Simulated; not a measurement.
Method: PBE, scalar-relativistic; collinear spin; PAW, 420 eV, Γ-centred 10×10×10 mesh, 0.05 eV Gaussian smearing. The datasets are the program's generated set soft_2.

A crystal of composition XBr2, relaxed at this level of theory, gives this pattern between 10° and 80°.

Cu Kα1 powder pattern (kinematic, no thermal factors).
```csv
2θ (°),relative intensity
12.82,66
23.09,36
28.55,100
31.41,11
38.10,19
39.14,1
39.82,41
41.81,34
42.00,22
46.53,6
49.73,21
51.58,3
53.05,5
54.02,9
56.29,6
57.06,2
59.11,12
62.87,5
65.52,18
67.08,2
67.87,2
68.33,14
69.17,4
71.15,6
72.29,7
73.65,12
73.79,4
77.67,4
```

**Question.** Which lattice and cell does the pattern come from?

**Answer.** Trigonal, space group R-3m (No. 166), a = 4.524 Å, b = 4.524 Å, c = 20.699 Å, α = 90.00°, β = 90.00°, γ = 120.00°. The line positions fix the lattice at most, not the space group, and lines under 1 % of the strongest aren't listed; this is the group of the computed cell.

The calculation on XBr2, where X is one element, gave:

```json
{
  "Band gap": "0.95 eV",
  "Smallest direct gap": "0.95 eV (over both spins)",
  "Magnetic state": "ferromagnetic",
  "Site spin moments": "X 6.88 μB",
  "Spin moment of the cell": "7.00 μB",
  "Bader charges": "X 1.50; Br -0.75 e",
  "f electrons (orthogonalised atomic orbitals)": "X 7.00",
  "Formation energy from the elements (0 K, uncorrected)": "-2.04 eV/atom"
}
```

Sites: X on 3a, Br on 6c.

**Question.** Which element is X?
A. Sm
B. Gd
C. Pm
D. Eu

**Answer.** D. X is Eu, so the compound is EuBr2.

The structure was built from a prototype; whether the compound forms in it isn't claimed.

Semilocal functionals without a U place occupied f levels too high and empty ones too low, so gaps that touch them come out too small. These numbers lack spin–orbit coupling. The run wasn't fully tested for a lower electronic state. Site moments are of spin, integrated over atomic spheres. The structure is built of weakly bound layers, and this functional has no dispersion term, so their spacing and all that hangs on it (volume, the soft elastic constants, low modes, dielectric constants) are poorly given. The moments were started parallel, and the real magnetic order may be another.

Cost: 7 of the runs behind this (inputs of 3 atoms) needed 85 s to 2.8 min of wall time each (median 2.2 min), on 2 threads of Arm Neoverse V2. Launch command: `dft run input.yaml --threads 2 --pin off --max-ram 2662MiB --backend cpu --events-out ev --progress --plain --runs-dir out`. The hosts were shared with other jobs. The program was a development build.
